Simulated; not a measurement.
## A sheet of MgBr₂ under strain

A free-standing layer, 3 atoms in a cell of 3.724 × 3.724 Å at 120° (1H type), 3.34 Å between its outer nuclei, built from a prototype, its stability not tested in these runs. The program: PBE+D3(BJ), PAW, 420 eV, 9×9×1 mesh. It is strained by x per cent equally along both axes, atoms relaxed; y is the tensile stress along x per length. The small cell can't ripple, as a free sheet would under compression.

| x (%) | y (N/m) |
| --- | --- |
| -4.0 | -3.00 |
| -2.0 | -1.36 |
| 0.0 | 0.01 |
| 2.0 | 1.14 |
| 4.0 | 2.08 |
| 7.0 | ? |

**Question.** Fit y = c1 x + c2 x² to the other rows, give the stiffness, and predict the missing row.

**Answer.** Least squares on the rows shown. y = 0.6330 x − 0.02868 x². The stiffness C11 + C12 is 100 c1 = 63 N/m, and the parabola would peak at x = 11 %, far outside the rows, so that is no strength. At x = 7.0 the fit asked for gives 3.03 N/m. The run gave 3.18 N/m, so the fit is 0.15 N/m too low, 2.4 % of the span of the series, against an rms of 0.01 N/m on the fitted rows. The row lies outside the fitted range. With a term in x³ added, a fit to the same known rows predicts 3.23 N/m, so most of the miss is curvature that the known rows already hold.

Wall time of the runs with 3 atoms in the input, where recorded: PBE+D3(BJ) cell relaxation, 18 s; PBE+D3(BJ) relaxation (5 runs), 26 to 49 s each. They ran on one thread (processor not recorded). Each time covers all that its run computed. The program was a development build.
